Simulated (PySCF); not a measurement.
The system is FH, in a box.

```
F H
1.0
    10.00000    0.00000    0.00000
     0.00000   10.00000    0.00000
     0.00000    0.00000   10.00000
F H
1 1
Cartesian
  4.5982 5.1435 4.8174
  5.4139 4.9042 5.2587
```

The cell isn't the ideal one: atoms moved at random, drawn with an rms of 0.05 Å.

Base run:

| Property | Result |
| --- | --- |
| Program | PySCF 2.14.0 |
| Functional | PBEsol0 |
| Potentials or basis | def2-svp (all-electron) |
| k mesh | 1 × 1 × 1 |
| Occupations | fixed |
| Spin | no spin polarisation |

Its results: gap between the frontier levels 12.38 eV.

Problem. The run is repeated on the same cell with these changes: functional from PBEsol0 to HLE16. What comes out?

Solution. Gap between the frontier levels 10.51 eV.

Caveats: this is a molecule in a periodic box at the Γ point, so its band gap is the HOMO-LUMO gap; the basis of atomic orbitals isn't converged, which shifts pressures, moduli and gaps.

Of two timed runs behind this (inputs of 2 atoms), the shorter took 2.1 s of wall time and the longer 2.8 s, on 2 threads of Intel Xeon at 2.7 GHz. The hosts were shared with other jobs.
